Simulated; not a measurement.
Method: DFT PBE, scalar-relativistic, plane waves, PAW. Cutoff 420 eV, Γ-centred meshes of about 0.25 Å⁻¹ or finer for metals and 0.3 Å⁻¹ for insulators (2π included), Gaussian smearing. No spin polarisation.

All energies are static (0 K, no zero-point motion).

Two forms of Zr3TiB4 were relaxed alike.

1.

```
CELL_PARAMETERS angstrom
3.39660 -4.81437 0.00000
3.39660 4.81437 0.00000
0.00000 0.00000 3.41978
ATOMIC_POSITIONS crystal
Zr 0.50000 0.00000 0.00000
Zr 0.50000 0.50000 0.50000
Zr 0.00000 0.50000 0.00000
Ti 0.00000 0.00000 0.50000
B 0.76505 0.76505 0.00000
B 0.75800 0.24200 0.50000
B 0.23495 0.23495 0.00000
B 0.24200 0.75800 0.50000
```

2.

```
CELL_PARAMETERS angstrom
4.39917 0.00000 0.00000
0.00000 4.39917 0.00000
0.00000 0.00000 5.94303
ATOMIC_POSITIONS crystal
Zr 0.00000 0.00000 0.76417
Zr 0.50000 0.50000 0.50000
Zr 0.00000 0.00000 0.23583
Ti 0.50000 0.50000 0.00000
B 0.00000 0.50000 0.30255
B 0.50000 0.00000 0.99650
B 0.00000 0.50000 0.00350
B 0.50000 0.00000 0.69745
```

Question: Which would you expect to be lower, and how large is the difference?

Answer: Cell 1 is lower, by 187 meV/atom. Cell 1 has space group Cmmm (No. 65), 14.0 Å³/atom and no gap on its mesh; cell 2 has space group P-4m2 (No. 115), 14.4 Å³/atom and no gap. Counting B atoms around Ti and Zr (those within 1.25 times the shortest such distance or 1.15 times the sum of covalent radii, 1.27 where that leaves under three; a plus sign parts nearer from farther groups; a slash parts the counts of unlike sites), cell 1 has Zr 6, Ti 6 and cell 2 has Zr 4/2+4, Ti 4. Cell 2 holds B–B pairs (shortest 1.78 Å); in cell 1 the shortest B–B distance is 3.19 Å. In cell 1, around Zr on a site of symmetry 2/m lie 6 B at 2.41 Å, 8 Zr at 3.40–3.42 Å and 4 Ti at 3.41 Å; Ti is surrounded by 6 B at 2.33–2.34 Å, 10 Zr at 3.40–3.41 Å and 2 Ti at 3.42 Å; around B on a site of symmetry 2mm lie 2 Ti at 2.34 Å and 4 Zr at 2.41–2.48 Å; 2 more sites not described. In cell 2, Zr on a site of symmetry 2mm is surrounded by 2 B at 2.24 Å, 4 B at 2.60–2.62 Å, 1 Zr at 2.80 Å, 1 Zr at 3.14 Å and 4 Ti at 3.41 Å; Ti has 4 B at 2.20 Å, 4 B at 2.84 Å, 2 Zr at 2.97 Å and 8 Zr at 3.41 Å; around B on its first site lie 1 B at 1.78 Å, 2 Zr at 2.24 Å and 2 Zr at 2.49 Å; 2 more sites not described. Both come from trial cells of a structure search.

The zero gap of P-4m2 may come from the functional, which often closes small gaps, or the cell may be a true semimetal. Trial moments fell under 0.15 μB along the way in Cmmm and P-4m2; another start might hold them. With atoms moved at random, cell 1 came back. Cell 2 had no clear such test and can be a saddle point.

Wall time of the runs, where recorded: PBE single point (2 runs, 8 atoms), 15 to 16 s each on one thread; PBE cell relaxation (2 runs, 8 atoms), 48 to 50 s each on one thread; PBE phonon run, 3.7 min on 3 threads. They ran on Intel Xeon 6975P-C (Granite Rapids). Launch command of the longest: `dft run input.yaml --threads 3 --pin off --max-ram 7680MiB --backend cpu --events-out ev --progress --plain --runs-dir out`. This isn't a like-for-like benchmark. The hosts were shared, so the times are rough. The program was a development build.
